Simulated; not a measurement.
All numbers below come from DFT PBE, scalar-relativistic, plane waves, PAW. All cells share a 420 eV cutoff and Γ-centred k meshes spaced at most about 0.3 Å⁻¹ (about 0.25 or finer for metals, 2π included). Spin is collinear in cells that carry moments; the others ran without spin or lost their moments.

Temperature and zero-point effects are left out.

Two relaxed structures of Yb2Zr:

A. (no moments)

```yaml
crystal:
  lattice:
    - [5.44318, 0.00000, 0.00000]
    - [-2.72159, 4.71393, 0.00000]
    - [0.00000, 0.00000, 3.22571]
  atoms:
    - { symbol: Yb, position: [0.33333, 0.66667, 0.50000] }
    - { symbol: Yb, position: [0.66667, 0.33333, 0.50000] }
    - { symbol: Zr, position: [0.00000, 0.00000, 0.00000] }
```

B. (parallel moments up to 1.0 μB)

```yaml
crystal:
  lattice:
    - [0.00000, 4.42536, 4.42536]
    - [4.42536, 0.00000, 4.42536]
    - [4.42536, 4.42536, 0.00000]
  atoms:
    - { symbol: Yb, position: [0.62500, 0.62500, 0.62500] }
    - { symbol: Yb, position: [0.12500, 0.62500, 0.62500] }
    - { symbol: Yb, position: [0.62500, 0.62500, 0.12500] }
    - { symbol: Yb, position: [0.62500, 0.12500, 0.62500] }
    - { symbol: Zr, position: [0.00000, 0.00000, 0.00000] }
    - { symbol: Zr, position: [0.25000, 0.25000, 0.25000] }
```

Task: Which form is favoured at zero pressure, and by what margin per atom?

Result: A is lower, by 0.33 eV/atom. A has space group P6/mmm (No. 191), 27.6 Å³/atom and no gap on its mesh; B has the cubic Laves (C15) type, space group Fd-3m (No. 227), 28.9 Å³/atom and no gap. Counting all near atoms (those within 1.25 times the shortest distance at each site; a plus sign parts nearer from farther groups), A has Yb 11, Zr 14 and B has Yb 6+6, Zr 16. Their magnetic states differ too. The denser one is the lower, and pressure would at first widen the difference. Even the lower one lies +0.25 eV/atom against the reference forms of the elements (uncorrected), so neither is stable at this level. In A, Yb is surrounded by 5 Yb at 3.14–3.23 Å and 6 Zr at 3.53 Å; around Zr lie 2 Zr at 3.23 Å and 12 Yb at 3.53 Å. In B, Yb is surrounded by 6 Yb at 3.13 Å and 6 Zr at 3.67 Å; Zr is surrounded by 12 Yb at 3.67 Å and 4 Zr at 3.83 Å. Both come from invented guesses.

The 4f shell of Yb is treated without a Hubbard U. The magnetic state reached may not be the lowest. Cells relaxed within their symmetry can be saddle points. Some types were kept out of the candidates beforehand, so the set may lack a known form.
